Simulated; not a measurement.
# Mn, simple cubic: geometry optimisation

Method: DFT, PBE, plane waves (420 eV) with PAW, scalar-relativistic.

k-point mesh 12×12×12, Fermi-Dirac smearing 0.05 eV, starting moments 3.00, -3.00 μB. Cell and atoms relax.

Starting structure:

```xyz
2
Lattice="0.0000 2.3325 2.3325 2.3325 0.0000 2.3325 2.3325 2.3325 0.0000" Properties=species:S:1:pos:R:3 pbc="T T T"
Mn    0.0000    0.0000    0.0000
Mn    2.3325    2.3325    2.3325
```

Q: What cell does the relaxation end in?

A: Pm-3m (spin ignored) with a = 2.373 Å; 13.36 Å³ per atom against 12.69 at the start (5.3 %).

Q: How much energy does the relaxation gain?

A: 12.1 meV per atom.

Path of the relaxation (the plane waves are chosen anew near the end, which can shift the energy a little):

```csv
step,E − E(final) (meV/atom),V (Å³/atom),P (GPa),max force (eV/Å)
0,12.13,12.689,6.08,0.000
1,4.37,12.956,3.44,0.000
2,0.27,13.320,0.37,0.000
3,0.23,13.365,0.03,0.000
4,0.00,13.365,0.04,0.000
```

Q: Which magnetic state does it end in?

A: antiferromagnetic, largest moment 2.23 μB in the atomic sphere; moments 2.23, -2.23 μB.

The PBE relaxation behind this (2 atoms in its input) took 27 s of wall time on one thread of Intel Xeon Platinum 8259CL (Skylake/Cascade Lake). The command was `dft run input.yaml --threads 1 --pin off --max-ram 3584MiB --backend cpu --events-out ev --progress --plain --runs-dir out`. The host was shared with other jobs. The program was a development build.
